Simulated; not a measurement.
Input

```yaml
crystal:
  lattice:
    - [4.9087695479, 0.0, 0.0]
    - [-2.4543847739, 4.2511191298, 0.0]
    - [0.0, 0.0, 2.7863357261]
  atoms:
    - { symbol: Ge, position: [0.0, 1.0, 0.0] }
    - { symbol: Ge, position: [0.3333333333, 0.6666666667, 0.5] }
    - { symbol: Ge, position: [0.6666666667, 0.3333333333, 0.5] }
hamiltonian:
  xc: pbe
  pseudopotentials:
    kind: paw
    paw:
      Ge: "pseudopotentials/Ge.paw"
basis:
  ecutwfc: 420
  fft_grid_basis: typed
kpoints:
  mp_grid: { grid: [10, 10, 15], shift: [0, 0, 0] }
magnetization:
  spin_polarized: false
scf:
  occupations: { method: fermi_dirac, width: 0.1 }
```

Output

```
Engine: dft, x86_64-unknown-linux-gnu
Pseudopotentials: kind: paw
Pseudopotential: Ge, paw, valence charge 14, recommended cutoff 420 eV (normal) 
Functional definition: PBE
  parameter kappa = 0.804
  parameter beta = 0.06672455060314922
  exchange = pbe_x(kappa = kappa, mu = beta*pi^2/3)
  correlation = pbe_c(beta = beta)
Crystal: 3 atoms, lattice volume = 58.145 Å³
Basis set: ecut = 420 eV, 1155 PW (Γ)
Bands: 25, of which v1, the nominal top of the filled ones, is band 21 counted from 1 (20 counted from 0)
Symmetry: 24 space group operations
Space group: P6/mmm (ITA 191), of the structure as read, at distance tolerance 3.9e-5 Å
k-points: 112 of 1500
Non-local potential: Ge, projectors of the file, l = 0: 2, l = 1: 2, l = 2: 3, l = 3: 1
PAW form: soft (Blöchl's): semilocal exchange-correlation on the pseudo side does not see the compensation charge
PAW one-centre angular grid: Ge, 590 points (default); XC on 64 Gauss nodes
Initial density: superposition of atomic densities (neutral atoms: chi_scale 0, normalization atom), corrected by the library's trained network
Initial wavefunctions: pseudopotential atomic-orbital guess
Functional: x = pbe(κ = 0.804, μ = 0.2195149727645171), c = pbe(β = 0.06672455060314922)
SCF iter   1: F=—  HF=-12883.982846 eV  |F-HF|=—  |Δ(HF+E_count)|=         —  Δρ=1.29e-3  dr2=1.64e-3  ethr=1.77e-3  ⟨swp⟩=5.5  Hψ=23028  notcnv=0  defer=61
automatic band count: the SCF goes on with 29 bands, as 25 were too few: the levels above may hold too much charge
SCF iter   2: F=—  HF=-12883.981956 eV  |F-HF|=—  |Δ(HF+E_count)|=   8.90e-4  Δρ=7.91e-4  dr2=5.80e-4  ethr=3.90e-6  ⟨swp⟩=2.0  Hψ=6018  notcnv=0  defer=79
SCF iter   3: F=—  HF=-12883.981995 eV  |F-HF|=—  |Δ(HF+E_count)|=   3.95e-5  Δρ=3.61e-4  dr2=7.89e-5  ethr=1.38e-6  ⟨swp⟩=2.0  Hψ=5457  notcnv=0  defer=79
SCF iter   4: F=—  HF=-12883.981936 eV  |F-HF|=—  |Δ(HF+E_count)|=   5.95e-5  Δρ=1.26e-4  dr2=7.86e-6  ethr=1.88e-7  ⟨swp⟩=2.0  Hψ=5439  notcnv=0  defer=79
SCF iter   5: F=—  HF=-12883.981933 eV  |F-HF|=—  |Δ(HF+E_count)|=   2.54e-6  Δρ=4.43e-5  dr2=1.06e-6  ethr=1.87e-8  ⟨swp⟩=2.0  Hψ=5470  notcnv=0  defer=79
SCF iter   6: F=-12883.981932 eV  HF=-12883.981933 eV  |F-HF|=5.94e-8  |Δ(HF+E_count)|=   5.39e-7  Δρ=1.00e-5  dr2=6.34e-8  ethr=2.38e-10  ⟨swp⟩=1.4  Hψ=9058  notcnv=0
SCF 1 converged in 6 iterations: F = -12883.981932 eV  dr2 = 6.34e-8
SCF converged after 6 iterations
Free energy (F): -12883.981932 eV
Harris-Foulkes:  -12883.981933 eV  (|F-HF|=5.94e-8)
Internal energy: -12883.932605 eV  (E = F + TS)
E sigma→0 (E₀):  -12883.957269 eV
Entropy (-TS):   -0.049327 eV (-16.442 meV/atom)
Fermi energy:    10.688611 eV
--- Per-component energies (eV) ---
  E_band       = -355.016067
  E_kinetic    = 329.881091
  E_local      = -6462.448851  (includes V_loc(G=0)·N_el)
  E_nonlocal   = 1245.115495
  E_hartree    = 2821.923749
  E_xc         = -226.442882
  E_vxc        = -193.072345  (∫ρ·V_xc dr)
  E_paw        = -6048.514287  (= ΣΔE_a)
  E_vpaw       = -918.341874  (= ΣTr[D̂ρ^β])
  E_aug_tail   = 0.000734  (compensation charges beyond the density's cutoff)
  E_ewald      = -4543.447653
  E_smearing   = -0.049327  (= −TS)
  E_closure    = 0.000000  (closes the sum)
  Σ components = -12883.981932   (vs F -12883.981932, Δ=0.00e0)
```

Timing: the run behind this (3 atoms in its input) took 12 s of wall time on one thread (processor not recorded). The program was a development build.
